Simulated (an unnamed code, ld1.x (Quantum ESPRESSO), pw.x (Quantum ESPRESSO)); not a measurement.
Equation-of-state test of one PAW potential (Ir)

- Element: iridium (Ir)
- Generator: ld1.x (Quantum ESPRESSO) 7.5
- Type: PAW
- Functional: PBEsol
- Relativity: scalar-relativistic
- Frozen core: [Xe] 4f14
- Valence charge: 9
- Reference configuration: 5d7 6s1 6p0 (charge +1)
- Partial waves: 6s (bound): rcut 1.70, rcutus 2.30 bohr; 6s channel at 2.2 Ry: rcut 1.70, rcutus 2.30 bohr; 6p (bound, empty): rcut 2.25, rcutus 2.55 bohr; 6p channel at 0.2 Ry: rcut 2.25, rcutus 2.55 bohr; 5d (bound): rcut 1.85, rcutus 2.00 bohr; 5d channel at -0.5 Ry: rcut 1.85, rcutus 2.00 bohr
- Local potential: all-electron potential smoothed inside 1.75 bohr (lloc = -1)
- Core correction: Bessel-smoothed model core inside 1.45 bohr
- Augmentation charge: GAUSS, radius 1.90 bohr

Atomic tests: cutoffs needed: 30 Ry and 45 Ry (the cutoffs (Ry, on a coarse ladder) from which the occupation-weighted sum of valence levels, in a spherical-Bessel basis at the reference potential, stays within 10 and 1 mRy of its value at 400 Ry); ghost test: ghost states, extra bound levels that the all-electron valence spectrum of the same l lacks: s at -71.5 eV, p at -30.9 eV; a true bound ghost makes a file unfit for plane-wave use (spherical-Bessel basis up to 400 Ry, 20 bohr box); largest excitation error: -101 meV (all-electron minus pseudo) for 5d6 6s0 6p0, out of 7 test configurations.

Crystal test: bcc Ir in pw.x 7.5, no spin, 15³ k-points, Fermi–Dirac smearing 0.01 Ry, cutoffs 55/440 Ry. The reference is all-electron LAPW (unnamed code) with the same functional, mesh and smearing; V0 and B0 come from Birch–Murnaghan fits to the pressures at five volumes. Errors are pseudo minus all-electron; Δ is the rms difference of the E(V) curves that follow from these fits, minima aligned, over ±6 % about the mean V0. Mesh and smearing are coarse, so the numbers serve the comparison and aren't converged zero-temperature values; the lattice is a test structure that the element need not adopt.

All-electron: a0 = 3.079 Å (V0 = 14.59 Å³/atom), B0 = 339.1 GPa.

Task: How far does the potential miss the all-electron equation of state?

Result: mean pressure error (GPa): -14.44. The pressure does not cross zero within the volumes sampled, so no fit is given. This is a poor potential for the solid. Note: ghost states, extra bound levels that the all-electron valence spectrum of the same l lacks: s at -71.5 eV, p at -30.9 eV. A true bound ghost makes a file unfit for plane-wave use.

| V (Å³/atom) | P all-electron (GPa) | P pseudo (GPa) |
| --- | --- | --- |
| 13.847 | 20.24 | -10.33 |
| 14.212 | 9.56 | -11.83 |
| 14.576 | 0.36 | -13.08 |
| 14.940 | -7.55 | -14.03 |
| 15.305 | -14.36 | -14.68 |

Task: At the middle volume, how do free energy and pressure move when the wave cutoff is lowered (ecutrho held at 440 Ry)?

Result:

```csv
cutoff (Ry),shift of F (meV/atom),shift of P (GPa)
25,+3439.5,-183.69
33,+290.1,-21.77
44,+6.0,-0.61
```

The run at the middle volume (120 k-points, 19 iterations) took about 30 s on one core of a shared host (Neoverse-V2, 192 threads, 742 GiB, load 88).
